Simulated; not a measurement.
## B started on a Zn site and a S vacancy, 6.96 Å apart on the ideal sites in zincblende ZnS, 63 atoms, charge 0

These are results of an electronic-structure code, DFT, PBEsol, PAW, plane waves, not measurements.

Command:

```sh
dft run in.yaml --threads 8 --pin off --max-ram 118750MiB --runs-dir r --events-out ev --progress --plain --backend cuda --devices 0, --max-vram 170GiB
```

The input less its lattice and atoms (starting moments on atoms near the defect: 1 μB in all):

```yaml
crystal:
  symmetry: { detect: false }
kpoints:
  mp_grid: { grid: [1, 1, 1], shift: [0.25, 0.25, 0.25] }
hamiltonian:
  xc: pbesol
magnetization:
  spin_polarized: true
scf:
  occupations: { method: fermi_dirac, width: 0.01 }
relax:
  f_tol: 0.03
  max_steps: 80
  escape_saddle: false
  adjacent_minimum: "off"
output:
  forces: true
  eigenvalues: true
  populations: true
```

Start:

```xyz
63
Lattice="10.7125 0.0000 0.0000 0.0000 10.7125 0.0000 0.0000 0.0000 10.7125" Properties=species:S:1:pos:R:3 pbc="T T T"
Zn    0.0225   10.6682   10.6900
Zn    0.0060    0.0076    5.3084
Zn    0.0226    5.3912    0.0092
Zn   10.7068    5.3655    5.3995
Zn    5.3433    0.0068    0.0041
Zn    5.3461    0.0131    5.3880
Zn    5.3623    5.3491    0.0164
Zn    2.7270    2.6583   10.6976
Zn    2.6433    2.6973    5.3771
Zn    2.6631    8.0271    0.0026
Zn    2.6901    8.0406    5.3844
Zn    8.0322    2.6601   10.6976
Zn    8.0398    2.6570    5.3568
Zn    8.0026    8.0293   10.6845
Zn    8.0295    8.0261    5.3873
Zn    2.6875    0.0210    2.7072
Zn    2.6758   10.7111    8.0377
Zn    2.6896    5.3851    2.6637
Zn    2.6846    5.3431    7.9926
Zn    8.0170   10.6825    2.6774
Zn    8.0199   10.7087    8.0578
Zn    8.0178    5.3349    2.6769
Zn    8.0435    5.3557    8.0512
Zn    0.0225    2.6978    2.6719
Zn   10.6968    2.6704    8.0521
Zn   10.7007    8.0361    2.6713
Zn   10.6946    8.0342    8.0504
Zn    5.3495    2.6837    2.6682
Zn    5.3702    2.6757    8.0293
Zn    5.3659    8.0767    2.6739
Zn    5.3651    7.9963    8.0272
B     5.3709    5.3659    5.3347
S     1.3439    1.3223    6.6721
S     1.2926    6.7038    1.2988
S     1.3769    6.6746    6.7179
S     6.6500    1.3133    1.3630
S     6.6941    1.3480    6.6763
S     6.6833    6.6860    1.3515
S     6.6928    6.6794    6.6951
S     4.0231    4.0521    1.3338
S     3.9982    3.9937    6.6877
S     3.9936    9.3690    1.3572
S     4.0249    9.3518    6.6971
S     9.3717    4.0240    1.3647
S     9.3601    4.0117    6.7273
S     9.3540    9.3638    1.3433
S     9.3702    9.3920    6.6526
S     4.0333    1.2931    4.0197
S     3.9879    1.3418    9.3518
S     3.9891    6.6991    4.0253
S     4.0205    6.6651    9.3309
S     9.3688    1.3869    4.0226
S     9.3543    1.3496    9.3732
S     9.3494    6.6796    4.0039
S     9.3324    6.7000    9.3648
S     1.3383    3.9975    3.9988
S     1.3223    3.9772    9.3727
S     1.3299    9.3661    3.9884
S     1.3383    9.4011    9.3708
S     6.7044    4.0350    4.0154
S     6.6938    4.0132    9.3805
S     6.7307    9.3809    4.0192
S     6.6932    9.3610    9.3711
```

Steps:

| step | energy less the first (eV) | largest force component (eV/Å) |
| --- | --- | --- |
| start | 0.000 | 0.942 |
| 1 | -0.958 | 0.654 |
| 2 | -1.821 | 0.633 |
| 3 | -2.144 | 0.300 |
| 4 | -2.258 | 0.134 |
| 5 | -2.288 | 0.084 |
| 6 | -2.295 | 0.061 |
| 7 | -2.300 | 0.053 |
| 8 | -2.307 | 0.224 |
| 9 | -2.326 | 0.189 |
| 10 | -2.378 | 0.105 |
| 11 | -2.393 | 0.088 |
| 12 | -2.401 | 0.026 |
| 13 | -2.402 | 0.025 |

A structure on the way, about -1.82 eV from the start:

```xyz
63
Lattice="10.7125 0.0000 0.0000 0.0000 10.7125 0.0000 0.0000 0.0000 10.7125" Properties=species:S:1:pos:R:3 pbc="T T T"
Zn    0.1552    0.1320    0.1476
Zn   10.7096   10.7115    5.3321
Zn    0.0114    5.3485    0.0105
Zn    0.0018    5.3426    5.3449
Zn    5.3422    0.0027    0.0050
Zn    5.3239    0.0187    5.3418
Zn    5.3388    5.3353    0.0157
Zn    2.5357    2.5229    0.1426
Zn    2.7049    2.7294    5.3690
Zn    2.6787    8.0402    0.0077
Zn    2.7089    8.0272    5.3347
Zn    8.0488    2.6729   10.7107
Zn    8.0281    2.6902    5.3258
Zn    8.0390    8.0454   10.7039
Zn    7.9854    7.9844    5.3539
Zn    2.5300    0.1606    2.5357
Zn    2.6732    0.0091    8.0453
Zn    2.7333    5.3638    2.7309
Zn    2.7026    5.3283    8.0136
Zn    8.0355   10.7049    2.6787
Zn    8.0435   10.7062    8.0528
Zn    8.0202    5.3199    2.7056
Zn    7.9940    5.3440    7.9902
Zn    0.1483    2.5427    2.5333
Zn    0.0001    2.6799    8.0537
Zn   10.7089    8.0467    2.6807
Zn   10.7035    8.0497    8.0521
Zn    5.3535    2.7218    2.7205
Zn    5.3336    2.7052    8.0245
Zn    5.3347    8.0402    2.6971
Zn    5.3436    7.9720    7.9841
B     5.3517    5.3473    5.3360
S     1.3457    1.3514    6.6851
S     1.3516    6.6880    1.3568
S     1.3480    6.6901    6.6920
S     6.6807    1.3532    1.3579
S     6.6875    1.3454    6.6887
S     6.6876    6.6891    1.3493
S     6.4983    6.4931    6.4986
S     3.9770    3.9832    1.3375
S     4.1653    4.1622    6.5630
S     3.9771    9.4021    1.3611
S     4.0107    9.3732    6.6971
S     9.3977    3.9807    1.3564
S     9.3715    4.0071    6.6916
S     9.4021    9.4045    1.3243
S     9.3473    9.3516    6.6751
S     3.9742    1.3422    3.9833
S     3.9810    1.3592    9.3971
S     4.1753    6.5663    4.1715
S     4.0089    6.6840    9.3725
S     9.3955    1.3596    3.9741
S     9.4060    1.3206    9.4103
S     9.3680    6.6872    4.0114
S     9.3484    6.6771    9.3510
S     1.3349    3.9871    3.9793
S     1.3555    3.9780    9.4015
S     1.3589    9.3978    3.9756
S     1.3258    9.4055    9.4092
S     6.5583    4.1735    4.1746
S     6.6916    4.0112    9.3755
S     6.6886    9.3797    4.0196
S     6.6707    9.3461    9.3475
```

End:

```
Zn B S
1.0
    10.71254    0.00000    0.00000
     0.00000   10.71254    0.00000
     0.00000    0.00000   10.71254
Zn B S
31 1 31
Direct
  0.03161 0.00205 0.03178
  0.00048 0.00337 0.49573
  0.99866 0.50108 0.99905
  0.00040 0.49623 0.50019
  0.49549 0.00331 0.00084
  0.49328 0.00410 0.49354
  0.49994 0.49624 0.00060
  0.21577 0.24374 0.03576
  0.25477 0.25095 0.49217
  0.25180 0.74856 0.99945
  0.25222 0.75009 0.50229
  0.75485 0.24657 0.00162
  0.75140 0.24945 0.49892
  0.74972 0.75275 0.99944
  0.74553 0.74801 0.49714
  0.20820 0.00833 0.20883
  0.25041 0.00360 0.75454
  0.25544 0.49824 0.25565
  0.25282 0.50019 0.74678
  0.75430 0.00361 0.25057
  0.75516 0.00211 0.75536
  0.74670 0.50018 0.25294
  0.74595 0.49478 0.74621
  0.03571 0.24338 0.21619
  0.00128 0.24657 0.75511
  0.99910 0.74851 0.25202
  0.99919 0.75280 0.75003
  0.49194 0.25095 0.25495
  0.49869 0.24931 0.75169
  0.50199 0.75025 0.25239
  0.49696 0.74799 0.74581
  0.49974 0.49847 0.49994
  0.12854 0.12826 0.62351
  0.12793 0.62338 0.12819
  0.12419 0.62436 0.62403
  0.62325 0.12826 0.12885
  0.62372 0.12409 0.62392
  0.62372 0.62434 0.12452
  0.60682 0.60595 0.60702
  0.37255 0.37417 0.12515
  0.39224 0.39019 0.60652
  0.37163 0.87495 0.12744
  0.37461 0.87807 0.62493
  0.87561 0.37417 0.12789
  0.87573 0.37145 0.62620
  0.87575 0.87428 0.12630
  0.87205 0.87484 0.62208
  0.36130 0.11743 0.36146
  0.36426 0.13421 0.88444
  0.39358 0.60890 0.39377
  0.37695 0.62220 0.87372
  0.88411 0.13432 0.36435
  0.88696 0.11794 0.88727
  0.87346 0.62219 0.37724
  0.87001 0.62475 0.87023
  0.12496 0.37421 0.37280
  0.12747 0.37438 0.87580
  0.12704 0.87476 0.37203
  0.12616 0.87428 0.87600
  0.60628 0.39020 0.39241
  0.62592 0.37137 0.87598
  0.62466 0.87814 0.37480
  0.62189 0.87489 0.87229
```

The run converged.

Time: 12 s of wall time on one NVIDIA GB200 with 8 processor threads, on a host shared with other runs; peak host memory 2 GiB.

(1) How much energy did the relaxation gain, and which atom moved most?

The moment started at 1 μB and ended at 1.0 μB; no other spin state is shown. The one k point has no symmetry partners, which can distort the end along one axis.

Results:

(1) 2.40 eV in 13 steps, from a start with small random displacements; atom 16 (Zn) moved 0.66 Å, the median atom 0.05 Å (drift of the whole cell removed).
